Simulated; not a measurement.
The following input was run with an electronic-structure code.

```yaml
crystal:
  lattice:
    - [3.1572672, 0.0, 0.0]
    - [-1.5786336, 2.7342736017, 0.0]
    - [0.0, 0.0, 32.0]
  atoms:
    - { symbol: Ge, position: [0.0, 0.0, 0.5] }
    - { symbol: Cl, position: [0.3333333333, 0.6666666667, 0.5418417359] }
    - { symbol: Br, position: [0.6666666667, 0.3333333333, 0.4581582641] }
  periodic: [true, true, false]
basis:
  ecutwfc: 420
kpoints:
  mp_grid: { grid: [9, 9, 1] }
hamiltonian:
  xc: pbe
  dispersion: d3bj
scf:
  occupations: { method: gaussian, width: 0.1 }
output:
  forces: true
  stress: true
  eigenvalues: true
relax:
  adjacent_minimum: "off"
  f_tol: 0.05
  max_steps: 80
  cell: { stress_2d_tol: 0.02 }
```

It can be run as
```bash
dft run input.yaml --threads 1 --pin off --backend cpu --events-out ev --progress --plain --runs-dir out  # memory cap (--max-ram) not shown
```

Method: DFT PBE+D3(BJ), scalar-relativistic, plane waves, PAW.

Abridged output:

```
Pseudopotentials: kind: paw
Pseudopotential: Ge, paw, valence charge 14, recommended cutoff 420 eV (normal)
Pseudopotential: Cl, paw, valence charge 7, recommended cutoff 420 eV (normal)
Pseudopotential: Br, paw, valence charge 7, recommended cutoff 420 eV (normal)
Functional definition: PBE
Crystal: 3 atoms, lattice volume = 276.251 Å³
Basis set: ecut = 420 eV, 5339 PW (Γ), exchange–correlation on 48×48×432 points (8 copies of the dense FFT grid, shifted against one another)
Bands: 18, of which v1, the nominal top of the filled ones, is band 14 counted from 1 (13 counted from 0)
Symmetry: 6 space group operations
Space group: P3m1 (ITA 156), of the structure as read, at distance tolerance 6.5e-5 Å
k-points: 12 of 81 (time reversal used)
Initial density: superposition of atomic densities (neutral atoms: chi_scale 0, normalization atom), corrected by the library's trained network
Initial wavefunctions: pseudopotential atomic-orbital guess
Functional: x = pbe(κ = 0.804, μ = 0.21951497), c = pbe(β = 0.06672455)
SCF iter   1: F=—  HF=-8154.590370 eV  |F-HF|=—  |Δ(HF+E_count)|=         —  Δρ=2.91e-3  dr2=9.23e-2  ethr=1.77e-3  ⟨swp⟩=15.2  Hψ=2201  notcnv=0
SCF iter   2: F=—  HF=-8154.610496 eV  |F-HF|=—  |Δ(HF+E_count)|=   2.01e-2  Δρ=3.39e-3  dr2=3.59e-1  ethr=3.30e-4  ⟨swp⟩=5.1  Hψ=657  notcnv=0  recentre
SCF iter   3: F=—  HF=-8154.580373 eV  |F-HF|=—  |Δ(HF+E_count)|=   3.01e-2  Δρ=1.89e-3  dr2=2.99e-2  ethr=3.30e-4  ⟨swp⟩=3.7  Hψ=511  notcnv=0
SCF iter   4: F=—  HF=-8154.577119 eV  |F-HF|=—  |Δ(HF+E_count)|=   3.25e-3  Δρ=6.78e-4  dr2=1.10e-3  ethr=1.07e-4  ⟨swp⟩=2.4  Hψ=351  notcnv=0
SCF iter   5: F=—  HF=-8154.577816 eV  |F-HF|=—  |Δ(HF+E_count)|=   6.97e-4  Δρ=2.31e-4  dr2=2.20e-4  ethr=3.92e-6  ⟨swp⟩=3.3  Hψ=558  notcnv=0
SCF iter   6: F=—  HF=-8154.577776 eV  |F-HF|=—  |Δ(HF+E_count)|=   4.04e-5  Δρ=5.55e-5  dr2=1.14e-5  ethr=7.87e-7  ⟨swp⟩=2.8  Hψ=478  notcnv=0
SCF iter   7: F=—  HF=-8154.577807 eV  |F-HF|=—  |Δ(HF+E_count)|=   3.11e-5  Δρ=1.92e-5  dr2=1.58e-6  ethr=4.06e-8  ⟨swp⟩=3.7  Hψ=514  notcnv=0
SCF iter   8: F=—  HF=-8154.577807 eV  |F-HF|=—  |Δ(HF+E_count)|=   2.86e-7  Δρ=7.80e-6  dr2=1.63e-7  ethr=5.66e-9  ⟨swp⟩=3.3  Hψ=425  notcnv=0
SCF iter   9: F=-8154.577807 eV  HF=-8154.577807 eV  |F-HF|=1.19e-8  |Δ(HF+E_count)|=   1.63e-7  Δρ=1.75e-6  dr2=9.17e-9  ethr=3.57e-10  ⟨swp⟩=14.2  Hψ=1567  notcnv=0
SCF 1 converged in 9 iterations: F = -8154.577807 eV  dr2 = 9.17e-9
relax step   1: F+E_penalty+E_count = -8154.57780677 eV  Δ(F+E_penalty+E_count) = +0.000e0 eV  max|allowed force component| = 8.473e0 eV/Å  Δτ_max = 0.0000 Å  P = +43.570 N/m  Ω = 276.251 Å³  fix = [c, alpha, beta]  reactions: c +0.000 N/m (9 SCF iters, dr2 threshold 1.00e-7 eV, accepted)
Crystal: 3 atoms, lattice volume = 287.298 Å³
Basis set: ecut = 420 eV, 5699 PW (Γ), exchange–correlation on 48×48×432 points (8 copies of the dense FFT grid, shifted against one another)
Initial density: handed on by an earlier stage of this run
Initial wavefunctions: those handed on with the density
SCF iter   1: F=—  HF=-8157.350485 eV  |F-HF|=—  |Δ(HF+E_count)|=         —  Δρ=4.66e-3  dr2=2.57e-1  ethr=9.12e-4  ⟨swp⟩=1.9  Hψ=1692  notcnv=0
SCF iter   2: F=—  HF=-8157.375943 eV  |F-HF|=—  |Δ(HF+E_count)|=   2.55e-2  Δρ=4.27e-3  dr2=6.33e-1  ethr=9.12e-4  ⟨swp⟩=4.7  Hψ=544  notcnv=0  recentre
SCF iter   3: F=—  HF=-8157.316990 eV  |F-HF|=—  |Δ(HF+E_count)|=   5.90e-2  Δρ=2.31e-3  dr2=5.63e-2  ethr=9.12e-4  ⟨swp⟩=3.9  Hψ=545  notcnv=0
SCF iter   4: F=—  HF=-8157.311831 eV  |F-HF|=—  |Δ(HF+E_count)|=   5.16e-3  Δρ=1.12e-3  dr2=2.19e-3  ethr=2.01e-4  ⟨swp⟩=2.3  Hψ=301  notcnv=0
SCF iter   5: F=—  HF=-8157.313103 eV  |F-HF|=—  |Δ(HF+E_count)|=   1.27e-3  Δρ=2.54e-4  dr2=4.87e-4  ethr=7.84e-6  ⟨swp⟩=2.6  Hψ=425  notcnv=0
SCF iter   6: F=—  HF=-8157.313064 eV  |F-HF|=—  |Δ(HF+E_count)|=   3.88e-5  Δρ=1.38e-4  dr2=1.79e-4  ethr=1.74e-6  ⟨swp⟩=2.5  Hψ=406  notcnv=0
SCF iter   7: F=—  HF=-8157.313028 eV  |F-HF|=—  |Δ(HF+E_count)|=   3.58e-5  Δρ=3.60e-5  dr2=1.27e-5  ethr=6.40e-7  ⟨swp⟩=3.2  Hψ=467  notcnv=0
SCF iter   8: F=—  HF=-8157.313026 eV  |F-HF|=—  |Δ(HF+E_count)|=   2.70e-6  Δρ=9.13e-6  dr2=4.70e-7  ethr=4.52e-8  ⟨swp⟩=2.7  Hψ=350  notcnv=0
SCF iter   9: F=-8157.313025 eV  HF=-8157.313025 eV  |F-HF|=2.14e-8  |Δ(HF+E_count)|=   9.94e-8  Δρ=2.20e-6  dr2=3.28e-8  ethr=1.07e-9  ⟨swp⟩=12.6  Hψ=1544  notcnv=0
SCF 2 converged in 9 iterations: F = -8157.313025 eV  dr2 = 3.28e-8
relax step   2: F+E_penalty+E_count = -8157.31302547 eV  Δ(F+E_penalty+E_count) = -2.735e0 eV  max|allowed force component| = 4.347e0 eV/Å  Δτ_max = 0.1942 Å  P = +27.142 N/m  Ω = 287.298 Å³  energy of the carried Pulay correction = -4.139e-4 eV  fix = [c, alpha, beta]  reactions: c +0.000 N/m (9 SCF iters, dr2 threshold 3.00e-7 eV, accepted)
Crystal: 3 atoms, lattice volume = 315.878 Å³
Basis set: ecut = 420 eV, 6215 PW (Γ), exchange–correlation on 48×48×432 points (8 copies of the dense FFT grid, shifted against one another)
SCF iter   1: F=—  HF=-8159.320559 eV  |F-HF|=—  |Δ(HF+E_count)|=         —  Δρ=5.39e-3  dr2=3.41e-1  ethr=1.22e-3  ⟨swp⟩=1.1  Hψ=1762  notcnv=0
SCF iter   2: F=—  HF=-8159.264830 eV  |F-HF|=—  |Δ(HF+E_count)|=   5.57e-2  Δρ=2.83e-3  dr2=7.75e-2  ethr=1.22e-3  ⟨swp⟩=4.3  Hψ=465  notcnv=0
SCF iter   3: F=—  HF=-8159.249968 eV  |F-HF|=—  |Δ(HF+E_count)|=   1.49e-2  Δρ=1.28e-3  dr2=7.67e-3  ethr=2.77e-4  ⟨swp⟩=2.5  Hψ=428  notcnv=0
SCF iter   4: F=—  HF=-8159.252627 eV  |F-HF|=—  |Δ(HF+E_count)|=   2.66e-3  Δρ=9.75e-4  dr2=2.36e-2  ethr=2.74e-5  ⟨swp⟩=3.6  Hψ=455  notcnv=0
SCF iter   5: F=—  HF=-8159.250601 eV  |F-HF|=—  |Δ(HF+E_count)|=   2.03e-3  Δρ=1.73e-4  dr2=6.67e-5  ethr=2.74e-5  ⟨swp⟩=2.1  Hψ=265  notcnv=0
SCF iter   6: F=—  HF=-8159.250590 eV  |F-HF|=—  |Δ(HF+E_count)|=   1.06e-5  Δρ=6.79e-5  dr2=1.31e-5  ethr=2.38e-7  ⟨swp⟩=3.2  Hψ=518  notcnv=0
SCF iter   7: F=—  HF=-8159.250600 eV  |F-HF|=—  |Δ(HF+E_count)|=   9.59e-6  Δρ=1.63e-5  dr2=6.55e-7  ethr=4.69e-8  ⟨swp⟩=2.8  Hψ=430  notcnv=0
SCF iter   8: F=-8159.250601 eV  HF=-8159.250601 eV  |F-HF|=4.68e-8  |Δ(HF+E_count)|=   6.31e-7  Δρ=4.19e-6  dr2=3.30e-8  ethr=1.07e-9  ⟨swp⟩=13.4  Hψ=1492  notcnv=0
SCF 3 converged in 8 iterations: F = -8159.250601 eV  dr2 = 3.30e-8
relax step   3: F+E_penalty+E_count = -8159.25060066 eV  Δ(F+E_penalty+E_count) = -1.938e0 eV  max|allowed force component| = 1.366e0 eV/Å  Δτ_max = 0.1855 Å  P = +11.570 N/m  Ω = 315.878 Å³  energy of the carried Pulay correction = -1.413e-3 eV  fix = [c, alpha, beta]  reactions: c +0.000 N/m (8 SCF iters, dr2 threshold 3.00e-7 eV, accepted)
Crystal: 3 atoms, lattice volume = 345.540 Å³
Basis set: ecut = 420 eV, 6689 PW (Γ), exchange–correlation on 48×48×432 points (8 copies of the dense FFT grid, shifted against one another)
SCF iter   1: F=—  HF=-8159.771697 eV  |F-HF|=—  |Δ(HF+E_count)|=         —  Δρ=1.58e-3  dr2=3.52e-2  ethr=1.23e-4  ⟨swp⟩=2.0  Hψ=1698  notcnv=0
SCF iter   2: F=—  HF=-8159.768289 eV  |F-HF|=—  |Δ(HF+E_count)|=   3.41e-3  Δρ=1.04e-3  dr2=2.31e-2  ethr=1.23e-4  ⟨swp⟩=3.0  Hψ=390  notcnv=0
SCF iter   3: F=—  HF=-8159.766094 eV  |F-HF|=—  |Δ(HF+E_count)|=   2.19e-3  Δρ=6.40e-4  dr2=7.07e-3  ethr=8.23e-5  ⟨swp⟩=2.2  Hψ=310  notcnv=0
   ...
Basis set: ecut = 420 eV, 7799 PW (Γ), exchange–correlation on 54×54×432 points (8 copies of the dense FFT grid, shifted against one another)
Initial wavefunctions: pseudopotential atomic-orbital guess (no wavefunctions were taken with the density)
SCF iter   1: F=—  HF=-8159.980873 eV  |F-HF|=—  |Δ(HF+E_count)|=         —  Δρ=2.51e-3  dr2=1.26e-3  ethr=7.05e-6  ⟨swp⟩=3.8  Hψ=2215  notcnv=0
SCF iter   2: F=—  HF=-8160.076162 eV  |F-HF|=—  |Δ(HF+E_count)|=   9.53e-2  Δρ=1.31e-3  dr2=1.04e-3  ethr=4.50e-6  ⟨swp⟩=2.0  Hψ=432  notcnv=0
SCF iter   3: F=—  HF=-8160.106167 eV  |F-HF|=—  |Δ(HF+E_count)|=   3.00e-2  Δρ=6.58e-4  dr2=1.73e-3  ethr=3.70e-6  ⟨swp⟩=3.0  Hψ=359  notcnv=0
SCF iter   4: F=—  HF=-8160.112010 eV  |F-HF|=—  |Δ(HF+E_count)|=   5.84e-3  Δρ=4.56e-4  dr2=1.63e-3  ethr=3.70e-6  ⟨swp⟩=2.4  Hψ=311  notcnv=0
SCF iter   5: F=—  HF=-8160.115132 eV  |F-HF|=—  |Δ(HF+E_count)|=   3.12e-3  Δρ=2.51e-4  dr2=1.69e-4  ethr=3.70e-6  ⟨swp⟩=1.5  Hψ=238  notcnv=0
SCF iter   6: F=—  HF=-8160.117101 eV  |F-HF|=—  |Δ(HF+E_count)|=   1.97e-3  Δρ=6.41e-5  dr2=7.05e-6  ethr=6.02e-7  ⟨swp⟩=2.0  Hψ=282  notcnv=0
SCF iter   7: F=—  HF=-8160.117316 eV  |F-HF|=—  |Δ(HF+E_count)|=   2.14e-4  Δρ=1.34e-5  dr2=2.23e-7  ethr=2.52e-8  ⟨swp⟩=2.7  Hψ=410  notcnv=0
SCF iter   8: F=—  HF=-8160.117387 eV  |F-HF|=—  |Δ(HF+E_count)|=   7.19e-5  Δρ=4.19e-6  dr2=2.84e-8  ethr=7.97e-10  ⟨swp⟩=2.6  Hψ=355  notcnv=0
SCF iter   9: F=—  HF=-8160.117390 eV  |F-HF|=—  |Δ(HF+E_count)|=   2.88e-6  Δρ=4.95e-7  dr2=1.57e-9  ethr=1.01e-10  ⟨swp⟩=2.8  Hψ=395  notcnv=0
SCF iter  10: F=—  HF=-8160.117390 eV  |F-HF|=—  |Δ(HF+E_count)|=   5.96e-8  Δρ=1.38e-7  dr2=1.07e-10  ethr=5.61e-12  ⟨swp⟩=2.8  Hψ=412  notcnv=0
SCF iter  11: F=-8160.117390 eV  HF=-8160.117390 eV  |F-HF|=5.81e-9  |Δ(HF+E_count)|=  9.17e-10  Δρ=4.51e-8  dr2=2.06e-12  ethr=1.00e-12  ⟨swp⟩=11.3  Hψ=1733  notcnv=0
SCF 8 converged in 11 iterations: F = -8160.117390 eV  dr2 = 2.06e-12
Crystal: 3 atoms, lattice volume = 412.162 Å³
Basis set: ecut = 420 eV, 8075 PW (Γ), exchange–correlation on 54×54×432 points (8 copies of the dense FFT grid, shifted against one another)
SCF iter   1: F=—  HF=-8160.148224 eV  |F-HF|=—  |Δ(HF+E_count)|=         —  Δρ=5.01e-4  dr2=1.31e-3  ethr=3.96e-6  ⟨swp⟩=4.8  Hψ=1835  notcnv=0
SCF iter   2: F=—  HF=-8160.147967 eV  |F-HF|=—  |Δ(HF+E_count)|=   2.58e-4  Δρ=2.21e-4  dr2=2.07e-4  ethr=3.96e-6  ⟨swp⟩=2.2  Hψ=324  notcnv=0
SCF iter   3: F=—  HF=-8160.148092 eV  |F-HF|=—  |Δ(HF+E_count)|=   1.25e-4  Δρ=1.37e-4  dr2=6.51e-4  ethr=7.40e-7  ⟨swp⟩=3.6  Hψ=418  notcnv=0
SCF iter   4: F=—  HF=-8160.148026 eV  |F-HF|=—  |Δ(HF+E_count)|=   6.54e-5  Δρ=6.99e-5  dr2=1.54e-4  ethr=7.40e-7  ⟨swp⟩=2.1  Hψ=281  notcnv=0
SCF iter   5: F=—  HF=-8160.148007 eV  |F-HF|=—  |Δ(HF+E_count)|=   1.90e-5  Δρ=2.33e-5  dr2=4.95e-6  ethr=5.50e-7  ⟨swp⟩=1.2  Hψ=232  notcnv=0
SCF iter   6: F=—  HF=-8160.148008 eV  |F-HF|=—  |Δ(HF+E_count)|=   8.12e-7  Δρ=9.63e-6  dr2=3.28e-7  ethr=1.77e-8  ⟨swp⟩=3.4  Hψ=432  notcnv=0
SCF iter   7: F=-8160.148008 eV  HF=-8160.148008 eV  |F-HF|=1.01e-9  |Δ(HF+E_count)|=   6.92e-8  Δρ=2.19e-6  dr2=1.85e-8  ethr=1.07e-9  ⟨swp⟩=9.2  Hψ=1212  notcnv=0
SCF 9 converged in 7 iterations: F = -8160.148008 eV  dr2 = 1.85e-8
relax step   9: F+E_penalty+E_count = -8160.14800821 eV  Δ(F+E_penalty+E_count) = -3.062e-2 eV  max|allowed force component| = 1.300e-2 eV/Å  Δτ_max = 0.0334 Å  P = +0.750 N/m  Ω = 412.162 Å³  energy of the carried Pulay correction = -2.661e-4 eV  fix = [c, alpha, beta]  reactions: c +0.000 N/m (7 SCF iters, dr2 threshold 3.00e-7 eV, accepted)
Crystal: 3 atoms, lattice volume = 429.202 Å³
Basis set: ecut = 420 eV, 8495 PW (Γ), exchange–correlation on 54×54×432 points (8 copies of the dense FFT grid, shifted against one another)
SCF iter   1: F=—  HF=-8160.161519 eV  |F-HF|=—  |Δ(HF+E_count)|=         —  Δρ=5.67e-4  dr2=1.80e-3  ethr=5.49e-6  ⟨swp⟩=4.5  Hψ=1831  notcnv=0
SCF iter   2: F=—  HF=-8160.161173 eV  |F-HF|=—  |Δ(HF+E_count)|=   3.46e-4  Δρ=2.59e-4  dr2=4.30e-4  ethr=5.49e-6  ⟨swp⟩=2.3  Hψ=326  notcnv=0
SCF iter   3: F=—  HF=-8160.161643 eV  |F-HF|=—  |Δ(HF+E_count)|=   4.70e-4  Δρ=3.08e-4  dr2=3.83e-3  ethr=1.54e-6  ⟨swp⟩=4.0  Hψ=471  notcnv=0  recentre
SCF iter   4: F=—  HF=-8160.161147 eV  |F-HF|=—  |Δ(HF+E_count)|=   4.97e-4  Δρ=6.09e-5  dr2=1.82e-5  ethr=1.54e-6  ⟨swp⟩=2.0  Hψ=280  notcnv=0
SCF iter   5: F=—  HF=-8160.161185 eV  |F-HF|=—  |Δ(HF+E_count)|=   3.80e-5  Δρ=2.71e-5  dr2=1.84e-6  ethr=6.50e-8  ⟨swp⟩=2.1  Hψ=345  notcnv=0
SCF iter   6: F=-8160.161186 eV  HF=-8160.161185 eV  |F-HF|=4.83e-8  |Δ(HF+E_count)|=   9.35e-7  Δρ=4.55e-6  dr2=5.77e-8  ethr=1.07e-9  ⟨swp⟩=8.6  Hψ=1453  notcnv=0
SCF iter   7: F=-8160.161186 eV  HF=-8160.161186 eV  |F-HF|=1.26e-10  |Δ(HF+E_count)|=   6.06e-8  Δρ=1.22e-6  dr2=6.32e-9  ethr=2.06e-10  ⟨swp⟩=2.8  Hψ=777  notcnv=0
SCF 10 converged in 7 iterations: F = -8160.161186 eV  dr2 = 6.32e-9
relax step  10: F+E_penalty+E_count = -8160.16118555 eV  Δ(F+E_penalty+E_count) = -1.318e-2 eV  max|allowed force component| = 2.037e-2 eV/Å  Δτ_max = 0.0385 Å  P = +0.030 N/m  Ω = 429.202 Å³  energy of the carried Pulay correction = -7.532e-4 eV  fix = [c, alpha, beta]  reactions: c +0.000 N/m (7 SCF iters, dr2 threshold 3.00e-7 eV, accepted)
Crystal: 3 atoms, lattice volume = 431.056 Å³
Basis set: ecut = 420 eV, 8531 PW (Γ), exchange–correlation on 54×54×432 points (8 copies of the dense FFT grid, shifted against one another)
SCF iter   1: F=—  HF=-8160.161260 eV  |F-HF|=—  |Δ(HF+E_count)|=         —  Δρ=1.68e-4  dr2=2.93e-4  ethr=9.52e-7  ⟨swp⟩=3.9  Hψ=1501  notcnv=0
SCF iter   2: F=—  HF=-8160.161222 eV  |F-HF|=—  |Δ(HF+E_count)|=   3.79e-5  Δρ=1.20e-4  dr2=2.03e-4  ethr=9.52e-7  ⟨swp⟩=2.0  Hψ=296  notcnv=0
SCF iter   3: F=—  HF=-8160.161200 eV  |F-HF|=—  |Δ(HF+E_count)|=   2.25e-5  Δρ=6.65e-5  dr2=1.11e-4  ethr=7.24e-7  ⟨swp⟩=2.4  Hψ=309  notcnv=0
SCF iter   4: F=—  HF=-8160.161184 eV  |F-HF|=—  |Δ(HF+E_count)|=   1.60e-5  Δρ=3.56e-5  dr2=5.53e-6  ethr=3.95e-7  ⟨swp⟩=1.5  Hψ=243  notcnv=0
SCF iter   5: F=—  HF=-8160.161164 eV  |F-HF|=—  |Δ(HF+E_count)|=   1.96e-5  Δρ=1.47e-5  dr2=9.00e-7  ethr=1.98e-8  ⟨swp⟩=2.2  Hψ=332  notcnv=0
SCF iter   6: F=—  HF=-8160.161224 eV  |F-HF|=—  |Δ(HF+E_count)|=   6.00e-5  Δρ=4.34e-6  dr2=1.26e-7  ethr=3.21e-9  ⟨swp⟩=2.3  Hψ=335  notcnv=0
SCF iter   7: F=—  HF=-8160.161224 eV  |F-HF|=—  |Δ(HF+E_count)|=   1.17e-8  Δρ=1.62e-6  dr2=2.80e-8  ethr=4.51e-10  ⟨swp⟩=2.7  Hψ=325  notcnv=0
SCF iter   8: F=-8160.161224 eV  HF=-8160.161224 eV  |F-HF|=6.93e-10  |Δ(HF+E_count)|=   2.19e-9  Δρ=3.00e-7  dr2=9.01e-10  ethr=5.10e-12  ⟨swp⟩=6.6  Hψ=1317  notcnv=0
SCF 11 converged in 8 iterations: F = -8160.161224 eV  dr2 = 9.01e-10
relax step  11: F+E_penalty+E_count = -8160.16122447 eV  Δ(F+E_penalty+E_count) = -3.892e-5 eV  max|allowed force component| = 2.546e-2 eV/Å  Δτ_max = 0.0139 Å  P = +0.059 N/m  Ω = 431.056 Å³  energy of the carried Pulay correction = -8.197e-4 eV  fix = [c, alpha, beta]  reactions: c +0.000 N/m (8 SCF iters, dr2 threshold 1.43e-9 eV, accepted)
Crystal: 3 atoms, lattice volume = 431.167 Å³
SCF iter   1: F=—  HF=-8160.161325 eV  |F-HF|=—  |Δ(HF+E_count)|=         —  Δρ=6.89e-5  dr2=6.85e-5  ethr=2.34e-7  ⟨swp⟩=3.2  Hψ=1329  notcnv=0
SCF iter   2: F=—  HF=-8160.161292 eV  |F-HF|=—  |Δ(HF+E_count)|=   3.30e-5  Δρ=6.22e-5  dr2=7.13e-5  ethr=2.34e-7  ⟨swp⟩=2.7  Hψ=334  notcnv=0
SCF iter   3: F=—  HF=-8160.161283 eV  |F-HF|=—  |Δ(HF+E_count)|=   8.57e-6  Δρ=3.35e-5  dr2=4.29e-5  ethr=2.34e-7  ⟨swp⟩=2.2  Hψ=285  notcnv=0
SCF iter   4: F=—  HF=-8160.161274 eV  |F-HF|=—  |Δ(HF+E_count)|=   9.09e-6  Δρ=1.29e-5  dr2=1.01e-6  ethr=1.53e-7  ⟨swp⟩=1.4  Hψ=230  notcnv=0
SCF iter   5: F=—  HF=-8160.161337 eV  |F-HF|=—  |Δ(HF+E_count)|=   6.29e-5  Δρ=3.97e-6  dr2=6.04e-8  ethr=3.62e-9  ⟨swp⟩=2.5  Hψ=338  notcnv=0
SCF iter   6: F=—  HF=-8160.161337 eV  |F-HF|=—  |Δ(HF+E_count)|=   1.32e-8  Δρ=1.32e-6  dr2=8.78e-9  ethr=2.16e-10  ⟨swp⟩=3.1  Hψ=385  notcnv=0
SCF iter   7: F=-8160.161337 eV  HF=-8160.161337 eV  |F-HF|=1.95e-9  |Δ(HF+E_count)|=   1.15e-9  Δρ=4.27e-7  dr2=2.30e-9  ethr=1.95e-11  ⟨swp⟩=7.8  Hψ=1094  notcnv=0
SCF 12 converged in 7 iterations: F = -8160.161337 eV  dr2 = 2.30e-9
relax step  12: F+E_penalty+E_count = -8160.16133702 eV  Δ(F+E_penalty+E_count) = -1.126e-4 eV  max|allowed force component| = 9.042e-4 eV/Å  Δτ_max = 0.0049 Å  P = +0.002 N/m  Ω = 431.167 Å³  energy of the carried Pulay correction = -8.237e-4 eV  fix = [c, alpha, beta]  reactions: c +0.000 N/m (7 SCF iters, dr2 threshold 5.46e-9 eV, accepted)
SCF iter   1: F=—  HF=-8160.137120 eV  |F-HF|=—  |Δ(HF+E_count)|=         —  Δρ=4.61e-4  dr2=2.61e-5  ethr=2.26e-6  ⟨swp⟩=4.0  Hψ=2257  notcnv=0
SCF iter   2: F=—  HF=-8160.153831 eV  |F-HF|=—  |Δ(HF+E_count)|=   1.67e-2  Δρ=2.31e-4  dr2=1.50e-5  ethr=9.32e-8  ⟨swp⟩=3.3  Hψ=482  notcnv=0
SCF iter   3: F=—  HF=-8160.159243 eV  |F-HF|=—  |Δ(HF+E_count)|=   5.41e-3  Δρ=1.19e-4  dr2=1.98e-5  ethr=5.36e-8  ⟨swp⟩=2.2  Hψ=318  notcnv=0
SCF iter   4: F=—  HF=-8160.161119 eV  |F-HF|=—  |Δ(HF+E_count)|=   1.88e-3  Δρ=5.71e-5  dr2=1.67e-5  ethr=5.36e-8  ⟨swp⟩=2.0  Hψ=286  notcnv=0
SCF iter   5: F=—  HF=-8160.161587 eV  |F-HF|=—  |Δ(HF+E_count)|=   4.68e-4  Δρ=2.71e-5  dr2=1.13e-6  ethr=5.36e-8  ⟨swp⟩=1.4  Hψ=227  notcnv=0
SCF iter   6: F=—  HF=-8160.161854 eV  |F-HF|=—  |Δ(HF+E_count)|=   2.67e-4  Δρ=5.78e-6  dr2=3.60e-8  ethr=4.05e-9  ⟨swp⟩=2.5  Hψ=326  notcnv=0
SCF iter   7: F=—  HF=-8160.161874 eV  |F-HF|=—  |Δ(HF+E_count)|=   2.07e-5  Δρ=1.04e-6  dr2=3.16e-9  ethr=1.28e-10  ⟨swp⟩=3.2  Hψ=443  notcnv=0
SCF iter   8: F=—  HF=-8160.161876 eV  |F-HF|=—  |Δ(HF+E_count)|=   1.31e-6  Δρ=1.87e-7  dr2=2.84e-10  ethr=1.13e-11  ⟨swp⟩=2.5  Hψ=356  notcnv=0
SCF iter   9: F=—  HF=-8160.161876 eV  |F-HF|=—  |Δ(HF+E_count)|=   3.05e-8  Δρ=6.16e-8  dr2=3.00e-11  ethr=1.01e-12  ⟨swp⟩=2.8  Hψ=394  notcnv=0
SCF iter  10: F=-8160.161876 eV  HF=-8160.161876 eV  |F-HF|=2.10e-9  |Δ(HF+E_count)|=   1.42e-9  Δρ=1.51e-8  dr2=1.26e-12  ethr=1.00e-12  ⟨swp⟩=10.9  Hψ=1576  notcnv=0
SCF 13 converged in 10 iterations: F = -8160.161876 eV  dr2 = 1.26e-12
SCF converged after 10 iterations
Free energy (F): -8160.161876 eV
Harris-Foulkes:  -8160.161876 eV  (|F-HF|=2.10e-9)
Internal energy: -8160.161876 eV  (E = F + TS)
E sigma→0 (E₀):  -8160.161876 eV
Fermi energy:    -5.471930 eV
--- Per-component energies (eV) ---
  E_band       = -521.289530
  E_kinetic    = 400.994167
  E_local      = -37805.008174  (includes V_loc(G=0)·N_el)
  E_nonlocal   = 510.185686
  E_hartree    = 18483.281526
  E_xc         = -445.600819
  E_vxc        = -287.670585  (∫ρ·V_xc dr)
  E_paw        = -4917.648096  (= ΣΔE_a)
  E_vpaw       = -306.354113  (= ΣTr[D̂ρ^β])
  E_aug_tail   = 0.000408  (compensation charges beyond the density's cutoff)
  E_ewald      = 15614.118109
  E_disp       = -0.484682  (pairwise vdW)
  E_smearing   =  0.000000  (= −TS)
--- Forces (eV/Å), atoms counted from 1 ---
  atom   1  Ge     0.00000000     0.00000000     0.00055924
  atom   2  Cl     0.00000000     0.00000000     0.00030476
  atom   3  Br     0.00000000     0.00000000    -0.00086431
--- 2D stress c σ (N/m, compression-positive) ---
       -0.003853       0.000000       0.000000
        0.000000      -0.003853       0.000000
        0.000000       0.000000       0.000000
  P = ½ c Tr σ = -0.0039 N/m
--- Band table (eV; the first three rows and the last of 12) ---
  k-point 0: bands = ["-30.6406", "-30.6403", "-30.6403", "-30.6373", "-30.6373", "-21.3043", "-20.6809", "-13.2824", "-8.6475", "-8.6475", "-8.4825", "-7.8412", "-7.8412", "-7.2761", "-4.1761", "-2.8896", "-2.8896", "-0.5882"]
  k-point 1: bands = ["-30.6409", "-30.6401", "-30.6398", "-30.6376", "-30.6372", "-21.2487", "-20.6507", "-13.3246", "-9.0472", "-8.7614", "-8.4710", "-8.2796", "-7.8760", "-6.9517", "-3.7923", "-2.9801", "-2.7622", "-0.4073"]
  k-point 2: bands = ["-30.6426", "-30.6393", "-30.6389", "-30.6378", "-30.6365", "-21.0996", "-20.5742", "-13.4690", "-9.7439", "-9.0172", "-8.9184", "-8.3949", "-7.9719", "-6.8178", "-3.4839", "-2.5555", "-2.4916", "-0.0287"]
  k-point 11: bands = ["-30.6427", "-30.6421", "-30.6369", "-30.6363", "-30.6361", "-20.6864", "-20.3879", "-13.9390", "-10.3690", "-10.1776", "-9.8611", "-8.4914", "-8.3609", "-6.8030", "-2.4606", "-2.2780", "-1.8239", "1.8292"]
--- Relaxed structure (11 steps of the walk, 11 accepted, 2 SCFs on fresh bases) ---
  F+E_penalty+E_count = -8160.16187571 eV   max|allowed force component| = 8.642e-4 eV/Å   (the final SCF, on the basis selected at the relaxed cell)
  cell:  # Å, volume = 431.1672 Å³
    - [3.94441449, 0.0, 0.0]
    - [-1.97220724, 3.41596315, 0.0]
    - [0.0, 0.0, 32.0]
  atoms:
    - { symbol: Ge, position: [0.0, 0.0, 0.50223957] }
    - { symbol: Cl, position: [0.33333333, 0.66666666, 0.54746965] }
    - { symbol: Br, position: [0.66666666, 0.33333333, 0.45029077] }
```

The relaxation met its thresholds.

The k mesh is coarse.

Time and hardware: a run of the PBE+D3(BJ) cell relaxation behind this (3 atoms in its input) took 2.3 min (wall time) on one thread (processor not recorded). The program was a development build.
